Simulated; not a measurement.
# ThPb3 (AuCu3 type): equation of state

One table from this session's results is given with a row withheld; the runs are named, their logs left out.

Computed with an electronic-structure code (DFT r²SCAN, scalar-relativistic, plane waves, PAW, unless a step's input says otherwise).

2 further runs of the same task are left out: 1 for a known fault of the program, 1 set aside as unsound or not needed.

**Starting point**

Symmetry: Pm-3m, No. 221, cubic system. Conventional cell: a = 4.894 Å, b = 4.894 Å, c = 4.894 Å, α = 90.00°, β = 90.00°, γ = 90.00°. Th (site symmetry m-3m) has 12 Pb at 3.46 Å as nearest neighbours. Pb (site symmetry 4/mmm) is surrounded by 4 Th at 3.46 Å and 8 Pb at 3.46 Å.

As a file:

```cif
data_structure
_symmetry_space_group_name_H-M 'P 1'
_symmetry_Int_Tables_number 1
_cell_length_a 4.8942
_cell_length_b 4.8942
_cell_length_c 4.8942
_cell_angle_alpha 90.000
_cell_angle_beta 90.000
_cell_angle_gamma 90.000
_cell_volume 117.23
loop_
_atom_site_label
_atom_site_type_symbol
_atom_site_fract_x
_atom_site_fract_y
_atom_site_fract_z
_atom_site_occupancy
Th1 Th 0.00000 0.00000 0.00000 1
Pb1 Pb 0.00000 0.50000 0.50000 1
Pb2 Pb 0.50000 0.50000 0.00000 1
Pb3 Pb 0.50000 0.00000 0.50000 1
```

This cell comes from an earlier session at r²SCAN: 29.308 Å³/atom at 0.00 GPa, on a 8×8×8 mesh.

Volume factors to run: 0.980, 1.020, 0.960, 1.040, 1.070.

Set-up of the first run:

File input.yaml:

```yaml
crystal:
  lattice:
    - [4.8613738632, 0.0, 0.0]
    - [0.0, 4.8613738632, 0.0]
    - [0.0, 0.0, 4.8613738632]
  atoms:
    - { symbol: Th, position: [0.0, 0.0, 0.0] }
    - { symbol: Pb, position: [0.0, 0.5, 0.5] }
    - { symbol: Pb, position: [0.5, 0.5, 0.0] }
    - { symbol: Pb, position: [0.5, 0.0, 0.5] }
basis:
  ecutwfc: 500
  ecutrho_ratio: 4
kpoints:
  mp_grid: { grid: [8, 8, 8] }
hamiltonian:
  xc: r2scan
scf:
  occupations: { method: gaussian, width: 0.05 }
output:
  forces: true
  stress: true
  eigenvalues: true
```

Launch:

```bash
$ dft run input.yaml --threads 4 --pin off --max-ram 6144MiB --backend cpu --events-out ev --progress --plain --runs-dir out
```

Among the steps run: At 0.980 of the relaxed volume; Scaling the volume by 1.020; Volume × 0.960; Volume × 1.040; Volume × 1.070.

One of the session's tables, all rows but one given; the rest of the session is left out.

It belongs to the step «Energy and pressure against volume». 

```
volume (Å³/atom)  energy (meV/atom)  pressure (GPa)
          28.136              10.09            2.87
          28.722                  ?               ?
          29.308               0.00            0.00
          29.894               2.23           -1.20
          30.481               8.63           -2.28
          31.360              25.14           -3.69
```

Q: Estimate the row for volume (Å³/atom) = 28.722 from the others.

Worked estimate for «energy (meV/atom)». A straight line through the neighbours (28.136, 10.09) and (29.308, 0.00) gives 10.09 + (0.00 − 10.09) × (28.722 − 28.136) / (29.308 − 28.136) = 5.04; a parabola fitted to 3 rows on both sides gives 2.62.

The run gave: energy (meV/atom): 2.43; pressure (GPa): 1.35. In «energy (meV/atom)» the line misses by +2.61 and the parabola by +0.19.

Time and hardware: 6 of the runs behind this (r2SCAN single point; inputs of 4 atoms) took 4.9 to 23 s of wall time each (median 5.5 s), on 4 threads of Arm Neoverse V2. The hosts were shared with other jobs. The program was a development build.
